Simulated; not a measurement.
input.yaml

```yaml
crystal:
  lattice:
    - [4.9696896915, 0.0, 0.0]
    - [-2.4848448458, 4.3038775218, 0.0]
    - [0.0, 0.0, 28.0]
  atoms:
    - { symbol: In, position: [0.3333333333, 0.6666666667, 0.5139346346] }
    - { symbol: Sb, position: [0.6666666667, 0.3333333333, 0.4860653654] }
  periodic: [true, true, false]
basis:
  ecutwfc: 420
kpoints:
  mp_grid: { grid: [6, 6, 1] }
  band_path:
    path:
      - [0, 0, 0]
      - [0.5, 0, 0]
      - [0.3333333333333, 0.3333333333333, 0]
      - [0, 0, 0]
    npoints: 8
hamiltonian:
  xc: pbe
  dispersion: d3bj
scf:
  occupations: { method: gaussian, width: 0.02 }
output:
  forces: true
  stress: true
  eigenvalues: true
  write_density: true
  write_potential: true
  elf: true
  volumetric_format: npy
relax:
  adjacent_minimum: "off"
  f_tol: 0.01
  max_steps: 40
```

Command:
```bash
dft run input.yaml --threads 1 --pin off --max-ram 2560MiB --backend cpu --events-out ev --progress --plain --runs-dir out
```

Method: DFT PBE+D3(BJ), scalar-relativistic, plane waves, PAW.

From the run's log, abridged (final results; tables in files aren't shown):

```
WARN: The output density's exchange-correlation potential varies sharply where the density is thin. Do not read a vacuum level from v_tot or v_xc, or from such a field of the output density. On a cell that repeats whose density bears no net charge and no dipole along the vacuum's axis use v_es (v_loc + v_h of the components); under efield.dipole_correction with no amplitude use v_es + v_field, which holds any external_charges[].barrier, or the levels of the report's work_function block, which leave it out; under a non-zero efield.amplitude the vacuum is tilted and has no level; on a cell that repeats and bears such a dipole with no correction it is tilted too, and efield.dipole_correction wi ...
SCF converged after 4 iterations
Free energy (F): -12081.910390 eV
Harris-Foulkes:  -12081.910390 eV  (|F-HF|=7.12e-8)
Internal energy: -12081.909763 eV  (E = F + TS)
E sigma→0 (E₀):  -12081.910076 eV
Entropy (-TS):   -0.000627 eV (-0.313 meV/atom)
Fermi energy:    -4.810079 eV
--- Per-component energies (eV) ---
  E_band       = -587.444553
  E_kinetic    = 445.316176
  E_local      = -24063.054808  (includes V_loc(G=0)·N_el)
  E_nonlocal   = 728.531626
  E_hartree    = 11644.768232
  E_xc         = -351.415366
  E_vxc        = -192.115366  (∫ρ·V_xc dr)
  E_paw        = -8728.794879  (= ΣΔE_a)
  E_vpaw       = -795.659493  (= ΣTr[D̂ρ^β])
  E_aug_tail   = 0.000024  (compensation charges beyond the density's cutoff)
  E_ewald      = 8242.979050
  E_disp       = -0.239818  (pairwise vdW)
  E_smearing   = -0.000627  (= −TS)
--- Forces (eV/Å), atoms counted from 1 ---
  atom   1  In     0.00000000     0.00000000     0.00026268
  atom   2  Sb     0.00000000     0.00000000    -0.00022948
--- 2D stress c σ (N/m, compression-positive) ---
       -1.909048       0.000000       0.000000
        0.000000      -1.909048       0.000000
        0.000000       0.000000       0.000000
  P = ½ c Tr σ = -1.9090 N/m
--- Band table (eV; the first three rows and the last of 7) ---
  k-point 0: bands = ["-32.9728", "-32.9728", "-32.9036", "-32.9036", "-32.8900", "-19.1484", "-19.0869", "-19.0869", "-19.0321", "-19.0321", "-13.7638", "-7.0269", "-5.2232", "-5.2232", "-5.0494", "-1.6836", "-1.1944", "-1.1944"]
  k-point 1: bands = ["-32.9729", "-32.9727", "-32.9037", "-32.9036", "-32.8899", "-19.1444", "-19.0895", "-19.0868", "-19.0344", "-19.0282", "-13.6147", "-7.7950", "-5.7543", "-5.5038", "-3.8177", "-1.7823 (-1.7823°)", "-1.2368", "-0.5534"]
  k-point 2: bands = ["-32.9731", "-32.9725", "-32.9038", "-32.9036", "-32.8897", "-19.1357", "-19.0952", "-19.0868", "-19.0390", "-19.0201", "-13.2464", "-9.0674", "-5.9388", "-5.4473", "-3.5542", "-2.3574", "-0.2594", "0.4589"]
  k-point 6: bands = ["-32.9729", "-32.9727", "-32.9038", "-32.9037", "-32.8895", "-19.1258", "-19.1008", "-19.0881", "-19.0424", "-19.0150", "-12.8733", "-9.7701", "-7.0048", "-4.8101", "-3.3926", "-0.9230", "-0.1469", "-0.0222"]
  ° read free of the cell's end (the report's vacuum.weakly_bound_levels)
--- Relaxed structure (4 steps of the walk, 4 accepted, 0 SCFs on fresh bases) ---
  F+E_penalty+E_count = -12081.91038975 eV   max|allowed force component| = 2.461e-4 eV/Å
  cell:  # Å, volume = 598.8902 Å³
    - [4.96968969, 0.0, 0.0]
    - [-2.48484484, 4.30387752, 0.0]
    - [0.0, 0.0, 28.0]
  atoms:
    - { symbol: In, position: [0.33333333, 0.66666666, 0.51039193] }
    - { symbol: Sb, position: [0.66666666, 0.33333333, 0.48960806] }
```

The relaxation met its thresholds.

The run took 29 s on 1 thread of Intel(R) Xeon(R) 6975P-C (Granite Rapids), with other jobs on the host, peak memory 0.65 GiB.

Spin-orbit coupling is left out, which matters for the bands of heavy elements. The smearing is narrow for a metal on this mesh.